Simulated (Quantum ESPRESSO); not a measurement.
Crystal: Na3B.

```
Na B
1.0
     4.51125    0.00000    0.00000
     0.00000    4.51125    0.00000
     0.00000    0.00000    3.52953
Na B
3 1
Direct
  0.00000 0.00000 0.50000
  0.00000 0.50000 0.00000
  0.50000 0.00000 0.00000
  0.50000 0.50000 0.50000
```

The cell was built by a generator and needn't be a form met in nature.

Program: Quantum ESPRESSO 7.5. Alike in all runs: no spin polarisation; cell as given; k mesh 6 × 6 × 8.

**Question.** Order these runs on this cell by their pressure, lowest first.
A. level PBE+D3M; potentials or basis PseudoDojo 0.4.1 SR PBEsol standard; cutoff (eV) 1197; smearing cold 0.136 eV
B. level PBE; potentials or basis SSSP 1.3 efficiency PBE; cutoff (eV) 748; smearing fermi-dirac 0.05 eV
C. level PBE+D3; potentials or basis PseudoDojo 0.5 SR PBE standard; cutoff (eV) 1197; smearing fermi-dirac 0.1 eV

**Answer.** A (-5.1 GPa), C (3.9 GPa), B (5.8 GPa).

Caveats: pairwise dispersion overbinds metals, which lowers pressure and volume (some runs); the potentials were made for another functional, which shifts forces and pressure (some runs).

Not every run made on this cell is shown here.

Cost: 3 timed runs behind this (inputs of 4 atoms) needed 42 to 97 s of wall time each, on one thread of Intel Xeon Platinum 8488C (Sapphire Rapids). Of these: PBE single point, 42 s; PBE+D3 band structure, 97 s. The times give a sense of scale, and aren't a controlled comparison. The hosts were shared with other jobs.
